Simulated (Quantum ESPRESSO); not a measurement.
**CdS (Hawleyite): modes at Γ and the response to a field**

Aim: the zone-centre modes of CdS (Hawleyite).

Main program and level: Quantum ESPRESSO 7.5; DFT PBE, scalar-relativistic, plane waves, PseudoDojo norm-conserving pseudopotentials.

**1. Set-up**

Symmetry: F-43m, No. 216, cubic system. The conventional cell has a = 5.833 Å, b = 5.833 Å, c = 5.833 Å, α = 90.00°, β = 90.00°, γ = 90.00°. Cd has 4 S at 2.53 Å nearest. Nearest to S lie 4 Cd at 2.53 Å. Farther neighbours and most contacts between anions are not listed.

**2. A first look**

A cheap run with smearing and empty bands tells whether the crystal has a gap, which decides between fixed occupations and smearing later on.

probe.in reads:

```
&control
   calculation = 'scf'
   prefix = 'x'
   outdir = './tmp'
   pseudo_dir = './pseudo'
   tprnfor = .true.
   tstress = .true.
   verbosity = 'high'
/
&system
   ibrav = 2
   celldm(1) = 11.02277248
   nat = 2
   ntyp = 2
   ecutwfc = 112.0
   occupations = 'smearing'
   smearing = 'gaussian'
   degauss = 0.01
/
&electrons
   conv_thr = 1.0d-07
   mixing_beta = 0.7
   electron_maxstep = 100
/
ATOMIC_SPECIES
 Cd    112.4140  Cd.upf
 S      32.0600  S.upf
ATOMIC_POSITIONS crystal
 Cd     0.000000000   0.000000000   0.000000000
 S      0.250000000   0.250000000   0.250000000
K_POINTS automatic
 6 6 6 0 0 0
```

Command:

```console
$ OMP_NUM_THREADS=1 mpirun -n 8 pw.x -nk 8 -in probe.in > probe.out
```

Output:

```text
[banners, grids, parts of the stress and lines that vanish by symmetry left out]
Program PWSCF v.7.5
     bravais-lattice index     =            2
     lattice parameter (alat)  =      11.0228  a.u.
[...]
kinetic-energy cutoff     =     112.0000  Ry
     charge density cutoff     =     448.0000  Ry
     scf convergence threshold =      1.0E-07
[...]
Exchange-correlation= PBE
                           (   1   4   3   4   0   0   0)
[...]
24 Sym. Ops. (no inversion) found
[...]
(     0          1          0      )
                  (     0          0          1      )
[...]
(  0.0000000  1.0000000  0.0000000 )
                  (  0.0000000  0.0000000  1.0000000 )
[...]
(     1          0         -1      )
                  (     0          0         -1      )
[...]
(  0.0000000  1.0000000  0.0000000 )
[...]
(    -1          0          1      )
                  (    -1          0          0      )
[...]
(  0.0000000  0.0000000  1.0000000 )
                  (  0.0000000 -1.0000000  0.0000000 )
[...]
number of k points=    16  Gaussian smearing, width (Ry)=  0.0100
[...]
End of self-consistent calculation
[...]
the Fermi energy is     7.5634 ev
!    total energy              =    -372.76809897 Ry
[...]
convergence has been achieved in   7 iterations
[...]
atom    1 type  1   force =     0.00000000    0.00000000    0.00000000
     atom    2 type  2   force =    -0.00000000   -0.00000000    0.00000000
[...]
Total force =     0.000000     Total SCF correction =     0.000000
[...]
total   stress  (Ry/bohr**3)                   (kbar)     P=       29.45
[...]
XML data file, charge density, pseudopotentials, collected wavefunctions

   JOB DONE.
```

Elapsed: 5 s, on 8 MPI ranks of Arm Neoverse V2, shared host; 39 s of CPU time.

Read from the output:

```
volume per atom   : 24.81 Å³
pressure          : 2.945 GPa
gap on the k-mesh : 1.145 eV
```

A gap of 1.1 eV opens on this mesh, so the crystal is taken as an insulator; the start stands at 2.9 GPa.

**3. Relaxing the cell and atoms**

The relaxation runs at a cutoff a fifth above that of the response, since stress converges more slowly with the basis than frequencies do. Forces and stress are brought to rest with tight thresholds.

relax.in reads:

```
&control
   calculation = 'vc-relax'
   prefix = 'x'
   outdir = './tmp'
   pseudo_dir = './pseudo'
   tprnfor = .true.
   tstress = .true.
   forc_conv_thr = 2.0d-05
   etot_conv_thr = 1.0d-07
   nstep = 40
/
&system
   ibrav = 2
   celldm(1) = 11.02277248
   nat = 2
   ntyp = 2
   ecutwfc = 134
   occupations = 'fixed'
   nbnd = 15
/
&electrons
   conv_thr = 1.0d-11
   mixing_beta = 0.7
   electron_maxstep = 100
/
&ions
/
&cell
   press_conv_thr = 0.2
/
ATOMIC_SPECIES
 Cd    112.4140  Cd.upf
 S      32.0600  S.upf
ATOMIC_POSITIONS crystal
 Cd     0.000000000   0.000000000   0.000000000
 S      0.250000000   0.250000000   0.250000000
K_POINTS automatic
 8 8 8 0 0 0
```

Command:

```console
$ OMP_NUM_THREADS=1 mpirun -n 8 pw.x -nk 8 -in relax.in > relax.out
```

Output:

```text
[banners, grids, parts of the stress and lines that vanish by symmetry left out]
[banner, memory and clock lines left out]
Program PWSCF v.7.5

[...]
kinetic-energy cutoff     =     134.0000  Ry
     charge density cutoff     =     536.0000  Ry
     scf convergence threshold =      1.0E-11
[...]
energy convergence thresh.=      1.0E-07
     force convergence thresh. =      2.0E-05
     press convergence thresh. =      2.0E-01
     Exchange-correlation= PBE
                           (   1   4   3   4   0   0   0)
[...]
24 Sym. Ops. (no inversion) found
[...]
number of k points=    29
[...]
End of self-consistent calculation
[...]
highest occupied, lowest unoccupied level (ev):     6.9799    8.1256
!    total energy              =    -372.76828562 Ry
[...]
convergence has been achieved in  10 iterations
[...]
atom    1 type  1   force =     0.00000000    0.00000000    0.00000000
     atom    2 type  2   force =     0.00000000    0.00000000    0.00000000
     Total force =     0.000000     Total SCF correction =     0.000000
[...]
total   stress  (Ry/bohr**3)                   (kbar)     P=       29.27
[...]
number of bfgs steps    =   0
[...]
CELL_PARAMETERS (alat= 11.02277248)
[...]
ATOMIC_POSITIONS (crystal)
Cd               0.0000000000        0.0000000000        0.0000000000
S                0.2500000000        0.2500000000        0.2500000000
[...]
New effective cutoffs (rho, wfc):  528.89  132.67
[...]
End of self-consistent calculation
[...]
highest occupied, lowest unoccupied level (ev):     6.7702    7.8838
!    total energy              =    -372.76911942 Ry
[...]
convergence has been achieved in   7 iterations
[...]
atom    1 type  1   force =     0.00000000    0.00000000   -0.00000000
     atom    2 type  2   force =     0.00000000   -0.00000000    0.00000000
     Total force =     0.000000     Total SCF correction =     0.000000
[...]
total   stress  (Ry/bohr**3)                   (kbar)     P=       19.70
[...]
number of bfgs steps    =   1
[...]
CELL_PARAMETERS (alat= 11.02277248)
[...]
ATOMIC_POSITIONS (crystal)
Cd              -0.0000000000        0.0000000000        0.0000000000
S                0.2500000000        0.2500000000        0.2500000000
[...]
New effective cutoffs (rho, wfc):  523.18  131.23
[...]
End of self-consistent calculation
[...]
highest occupied, lowest unoccupied level (ev):     6.5452    7.6232
!    total energy              =    -372.76967867 Ry
[...]
convergence has been achieved in   9 iterations
[...]
atom    1 type  1   force =     0.00000000    0.00000000    0.00000000
     atom    2 type  2   force =     0.00000000    0.00000000    0.00000000
     Total force =     0.000000     Total SCF correction =     0.000000
[...]
total   stress  (Ry/bohr**3)                   (kbar)     P=        9.92
[...]
number of bfgs steps    =   2
[...]
CELL_PARAMETERS (alat= 11.02277248)
[...]
ATOMIC_POSITIONS (crystal)
[...]
New effective cutoffs (rho, wfc):  517.35  129.77
[...]
End of self-consistent calculation
[...]
highest occupied, lowest unoccupied level (ev):     6.3180    7.3589
!    total energy              =    -372.76988418 Ry
[...]
convergence has been achieved in   9 iterations
[...]
atom    1 type  1   force =    -0.00000000   -0.00000000   -0.00000000
     atom    2 type  2   force =     0.00000000    0.00000000    0.00000000
     Total force =     0.000000     Total SCF correction =     0.000000
[...]
total   stress  (Ry/bohr**3)                   (kbar)     P=        0.56
[...]
number of bfgs steps    =   3
[...]
CELL_PARAMETERS (alat= 11.02277248)
[...]
ATOMIC_POSITIONS (crystal)
[...]
New effective cutoffs (rho, wfc):  517.01  129.68
[...]
End of self-consistent calculation
[...]
highest occupied, lowest unoccupied level (ev):     6.3045    7.3431
!    total energy              =    -372.76988487 Ry
[...]
convergence has been achieved in   7 iterations
[...]
atom    1 type  1   force =    -0.00000000    0.00000000   -0.00000000
     atom    2 type  2   force =     0.00000000   -0.00000000    0.00000000
     Total force =     0.000000     Total SCF correction =     0.000000
[...]
total   stress  (Ry/bohr**3)                   (kbar)     P=        0.02
[...]
number of bfgs steps    =   4
[...]
small trust_radius: resetting bfgs history
[...]
CELL_PARAMETERS (alat= 11.02277248)
[...]
ATOMIC_POSITIONS (crystal)
[...]
New effective cutoffs (rho, wfc):  517.00  129.68
[...]
End of self-consistent calculation
[...]
highest occupied, lowest unoccupied level (ev):     6.3044    7.3430
!    total energy              =    -372.76988487 Ry
[...]
convergence has been achieved in   3 iterations
[...]
atom    1 type  1   force =     0.00000000    0.00000000   -0.00000000
     atom    2 type  2   force =    -0.00000000   -0.00000000   -0.00000000
     Total force =     0.000000     Total SCF correction =     0.000000
[...]
total   stress  (Ry/bohr**3)                   (kbar)     P=        0.01
[...]
bfgs converged in   6 scf cycles and   5 bfgs steps
[...]
End of BFGS Geometry Optimization
     Final enthalpy           =    -372.7698848687 Ry
     File ./tmp/x.bfgs deleted, as requested
[...]
CELL_PARAMETERS (alat= 11.02277248)
[...]
ATOMIC_POSITIONS (crystal)
Cd              -0.0000000000       -0.0000000000        0.0000000000
S                0.2500000000        0.2500000000        0.2500000000
[...]
Final scf calculation at the relaxed structure.
[...]
kinetic-energy cutoff     =     134.0000  Ry
     charge density cutoff     =     536.0000  Ry
     scf convergence threshold =      1.0E-13
[...]
press convergence thresh. =      2.0E-01
     Exchange-correlation= PBE
                           (   1   4   3   4   0   0   0)
[...]
24 Sym. Ops. (no inversion) found
[...]
number of k points=    29
[...]
End of self-consistent calculation
[...]
highest occupied, lowest unoccupied level (ev):     6.3044    7.3430
!    total energy              =    -372.76988715 Ry
[...]
convergence has been achieved in  12 iterations
[...]
atom    1 type  1   force =     0.00000000    0.00000000   -0.00000000
     atom    2 type  2   force =     0.00000000    0.00000000    0.00000000
     Total force =     0.000000     Total SCF correction =     0.000000
[...]
total   stress  (Ry/bohr**3)                   (kbar)     P=        0.03
[...]
XML data file, charge density, pseudopotentials, collected wavefunctions
```

Elapsed: 57 s, on 8 MPI ranks.

Step by step:

```tsv
step	energy less that of the first step (eV)	largest force (eV/Å)	pressure (GPa)	volume (Å³)
1	0.0000	0.0000	2.93	49.62
2	-0.0113	0.0000	1.97	50.36
3	-0.0190	0.0000	0.99	51.19
4	-0.0217	0.0000	0.06	52.05
5	-0.0218	0.0000	0.00	52.11
6	-0.0218	0.0000	0.00	52.11
7	-0.0218	0.0000	0.00	52.11
```

```tsv
conventional cell, symmetrised	before	after	change
a (Å)	5.833	5.929	+1.6 %
b (Å)	5.833	5.929	+1.6 %
c (Å)	5.833	5.929	+1.6 %
volume (Å³/atom)	24.81	26.05	+5.0 %
```

Final coordinates:

```cif
data_structure
_symmetry_space_group_name_H-M 'P 1'
_symmetry_Int_Tables_number 1
_cell_length_a 4.1925
_cell_length_b 4.1925
_cell_length_c 4.1925
_cell_angle_alpha 60.000
_cell_angle_beta 60.000
_cell_angle_gamma 60.000
_cell_volume 52.11
loop_
_atom_site_label
_atom_site_type_symbol
_atom_site_fract_x
_atom_site_fract_y
_atom_site_fract_z
_atom_site_occupancy
Cd1 Cd 0.00000 0.00000 0.00000 1
S2 S 0.25000 0.25000 0.25000 1
```

The last row of the table of steps is pw.x's closing run on a basis chosen anew for the final cell, so its energy can jump.

Read from the output:

```
volume per atom   : 26.05 Å³
pressure          : 0.003000 GPa
gap on the k-mesh : 1.039 eV
```

The volume changes by +5.0 % from the cell with which this run began.

**4. Ground state**

The response is built on this ground state, so it is converged far tighter than an energy would need. With a gap, occupations are fixed, which also allows the response to an electric field.

scf.in reads:

```
&control
   calculation = 'scf'
   prefix = 'x'
   outdir = './tmp'
   pseudo_dir = './pseudo'
   tprnfor = .true.
   tstress = .true.
/
&system
   ibrav = 2
   celldm(1) = 11.20428551
   nat = 2
   ntyp = 2
   ecutwfc = 112.0
   occupations = 'fixed'
   nbnd = 15
/
&electrons
   conv_thr = 1.0d-12
   mixing_beta = 0.7
   electron_maxstep = 100
/
ATOMIC_SPECIES
 Cd    112.4140  Cd.upf
 S      32.0600  S.upf
ATOMIC_POSITIONS crystal
 Cd     0.000000000   0.000000000   0.000000000
 S      0.250000000   0.250000000   0.250000000
K_POINTS automatic
 8 8 8 0 0 0
```

Command:

```console
$ OMP_NUM_THREADS=1 mpirun -n 8 pw.x -nk 8 -in scf.in > scf.out
```

Output:

```text
[banners, grids, parts of the stress and lines that vanish by symmetry left out]
[banner, memory and clock lines left out]
Program PWSCF v.7.5

[...]
kinetic-energy cutoff     =     112.0000  Ry
     charge density cutoff     =     448.0000  Ry
     scf convergence threshold =      1.0E-12
[...]
Exchange-correlation= PBE
                           (   1   4   3   4   0   0   0)
[...]
24 Sym. Ops. (no inversion) found
[...]
number of k points=    29
[...]
End of self-consistent calculation
[...]
highest occupied, lowest unoccupied level (ev):     6.3044    7.3430
!    total energy              =    -372.76986077 Ry
[...]
convergence has been achieved in  11 iterations
[...]
atom    1 type  1   force =     0.00000000    0.00000000    0.00000000
     atom    2 type  2   force =     0.00000000    0.00000000    0.00000000
     Total force =     0.000000     Total SCF correction =     0.000000
[...]
total   stress  (Ry/bohr**3)                   (kbar)     P=        0.02
[...]
XML data file, charge density, pseudopotentials, collected wavefunctions
```

The job ended after 11 s (8 MPI ranks).

This step gave:

```
pressure : 0.002 GPa
```

The cell stands at 0.002 GPa, close enough for phonons.

(Part 1 of 4 ends here.)

[Host names and launcher messages were left out of these logs when they were recorded.]

[Logs are printed without paths, hosts, clocks, repeated set-up lines and the standing remarks that a program may print on its own settings, such as how far it seeks lower states.]

[Hosts, paths, dates, database ids (printed as entryN), source tags and the programs' standing remarks are cut or masked in the printed files.]
